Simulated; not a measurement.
## Relaxing lead (beta-Sn type)

These are results of an electronic-structure code, DFT, r2SCAN, plane waves (500 eV) with PAW, scalar-relativistic, not measurements. The PAW files were generated under PBE, with cores re-solved for the functional.

k-point mesh 11×11×7, Fermi-Dirac smearing 0.1 eV, no spin polarisation. Cell and atoms relax.

Starting structure:

```yaml
crystal:
  lattice:
    - [-3.07811, 3.07811, 1.68065]
    - [3.07811, -3.07811, 1.68065]
    - [3.07811, 3.07811, -1.68065]
  atoms:
    - { symbol: Pb, position: [0.00000, 0.00000, 0.00000] }
    - { symbol: Pb, position: [0.75000, 0.25000, 0.50000] }
```

Question: What cell does the relaxation end in?

Answer: C2/c with a = 3.346 Å, b = 8.704 Å, c = 4.690 Å, β = 109.67°; 32.16 Å³ per atom against 31.85 at the start (1.0 %).

The cell has left the beta-Sn structure type; it ends in C2/c.

Question: How much energy does the relaxation gain?

Answer: 1.5 meV per atom.

The k-point mesh keeps fewer symmetry operations than the starting structure has, so the cell can leave it.

Time and hardware: the r2SCAN relaxation behind this (2 atoms in its input) took 3.3 min of wall time on one thread of Intel Xeon Platinum 8259CL (Skylake/Cascade Lake). The host was shared, so the time is rough. The program was a development build.
